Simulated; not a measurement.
Theory: DFT PBE, scalar-relativistic, plane waves, PAW. All cells share a 420 eV cutoff and Γ-centred k meshes spaced at most about 0.3 Å⁻¹ (about 0.25 or finer for metals, 2π included). No spin polarisation.

All energies are static (0 K, no zero-point motion).

Compare these two cells of Al3NiPd2, each relaxed at this level.

A.

Space group P-3m1 (No. 164). a = 4.271 Å, b = 4.271 Å, c = 5.243 Å, α = 90.00°, β = 90.00°, γ = 120.00°
```tsv
atom	site	symmetry	x	y	z
Al	2d	3m.	0.6667	0.3333	0.8442
Al	1b	-3m.	0.0000	0.0000	0.5000
Ni	1a	-3m.	0.0000	0.0000	0.0000
Pd	2d	3m.	0.3333	0.6667	0.6675
```

B.

Space group P4/mmm (No. 123). a = 2.994 Å, b = 2.994 Å, c = 9.209 Å, α = 90.00°, β = 90.00°, γ = 90.00°
```tsv
atom	site	symmetry	x	y	z
Al	1a	4/mmm	0.0000	0.0000	0.0000
Al	2g	4mm	0.0000	0.0000	0.3490
Ni	1d	4/mmm	0.5000	0.5000	0.5000
Pd	2h	4mm	0.5000	0.5000	0.1741
```

Task: Which form is favoured at zero pressure, and by what margin per atom?

Result: B is lower, by 17 meV/atom. A has space group P-3m1 (No. 164), 13.8 Å³/atom and no gap on its mesh; B has space group P4/mmm (No. 123), 13.8 Å³/atom and no gap. Counting all near atoms (those within 1.25 times the shortest distance at each site; a plus sign parts nearer from farther groups; a slash parts the counts of unlike sites), A has Al 8+6, Ni 8+6, Pd 8+6 and B has Al 13/8+6, Ni 8+6, Pd 8+6. Both come from invented guesses. Shaken at random and relaxed again, A came back. Shaken at random and relaxed again, B came back. Checks on B: no imaginary mode at Γ (other wave vectors untested).

The k mesh leaves some 4 meV/atom of noise in the energy of each metallic cell.
